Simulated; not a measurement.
# VO2: the cost of one run

Method: DFT, PBE, plane-wave PAW, default files, scalar-relativistic, frozen cores, as far as a step names no other.

## (1) Starting point

Symmetry: P2_1/c, No. 14, monoclinic system. Conventional cell: a = 5.349 Å, b = 4.517 Å, c = 5.375 Å, α = 90.00°, β = 115.24°, γ = 90.00°. Around V (site symmetry 1) lie 6 O at 1.76 to 2.05 Å. O (site symmetry 1) has 3 V at 1.86 to 2.05 Å as nearest neighbours. O (site symmetry 1) has 3 V at 1.76 to 2.03 Å as nearest neighbours.

As a file:

```
V O
1.0
     5.34887    0.00000    0.00000
     0.00000    4.51700    0.00000
    -2.29198    0.00000    4.86184
V O
4 8
Direct
  0.24200 0.02500 0.21700
  0.75800 0.52500 0.28300
  0.75800 0.97500 0.78300
  0.24200 0.47500 0.71700
  0.10000 0.79000 0.90000
  0.90000 0.29000 0.60000
  0.90000 0.21000 0.10000
  0.10000 0.71000 0.40000
  0.39000 0.31000 0.10000
  0.61000 0.81000 0.40000
  0.61000 0.69000 0.90000
  0.39000 0.19000 0.60000
```

The earlier run gave: no gap over 0.1 eV on the mesh, largest force 1.094 eV/Å, pressure 7.1 GPa, net moment 4.00 μB.

Like atoms gathered into sites:

```tsv
site	atoms	first shell	V_zz (10²¹ V/m²)	η	C_Q (MHz)	m (μB)	B_c (T)
V	1, 2, 3, 4	6 O at 1.76–2.05 Å	-1.29	0.94	1.62 (⁵¹V)	0.75	-4.7
O5	5, 6, 7, 8	3 V at 1.86–2.05 Å; also 1 V at 3.26 Å	-3.74	0.33	2.31 (¹⁷O)	-0.03	-0.9
O9	9, 10, 11, 12	3 V at 1.76–2.03 Å	-2.89	0.35	1.79 (¹⁷O)	-0.04	-0.6
```

C_Q = eQV_zz/h, which is 24.18 MHz for Q = 1 b and V_zz = 10²¹ V/m²; η = (V_xx − V_yy)/V_zz. Nuclear quadrupole moments: year-2017 set (Pyykkö).

B_c = (2μ₀/3) μB (ρ↑ − ρ↓) at the nucleus, 7.77 T per e/Å³, positive along the run's up direction; orbital and dipolar fields are not in it. One atom of each site is listed; partners with reversed moments have reversed fields.

## (2) Functional PBEsol at the relaxed positions

The input, input.yaml:

```yaml
crystal:
  lattice:
    - [5.3488734658, 0.0, 0.0]
    - [0.0, 4.517, 0.0]
    - [-2.2919801254, 0.0, 4.8618362894]
  atoms:
    - { symbol: V, position: [0.2469633265, 0.0060780103, 0.2319902762], spin: 1.0 }
    - { symbol: V, position: [0.7530366735, 0.5060780103, 0.2680097238], spin: 1.0 }
    - { symbol: V, position: [0.7530366735, 0.9939219897, 0.7680097238], spin: 1.0 }
    - { symbol: V, position: [0.2469633265, 0.4939219897, 0.7319902762], spin: 1.0 }
    - { symbol: O, position: [0.1019127892, 0.7962055062, 0.8970292458] }
    - { symbol: O, position: [0.8980872108, 0.2962055062, 0.6029707542] }
    - { symbol: O, position: [0.8980872108, 0.2037944938, 0.1029707542] }
    - { symbol: O, position: [0.1019127892, 0.7037944938, 0.3970292458] }
    - { symbol: O, position: [0.4010260326, 0.3028522743, 0.0965852578] }
    - { symbol: O, position: [0.5989739674, 0.8028522743, 0.4034147422] }
    - { symbol: O, position: [0.5989739674, 0.6971477257, 0.9034147422] }
    - { symbol: O, position: [0.4010260326, 0.1971477257, 0.5965852578] }
magnetization:
  spin_polarized: true
kpoints:
  mp_grid: { grid: [8, 8, 8] }
scf:
  occupations: { method: fermi_dirac, width: 0.05 }
hamiltonian:
  xc: pbesol
  pseudopotentials: { kind: paw, frozen_core: stored }
output:
  forces: true
  stress: true
  populations: true
  efg: { quadrupole_moments_barn: { V: -0.052, O: -0.02558 } }
```

The run is started by

```sh
> dft run input.yaml --threads 4 --pin off --max-ram 8192MiB --backend cpu --events-out ev --progress --plain --runs-dir out
```

What time and memory should one allow on 4 threads of Intel Xeon 6975P-C (Granite Rapids), shared host?

About 38 s, with a peak of 1.8 GiB.
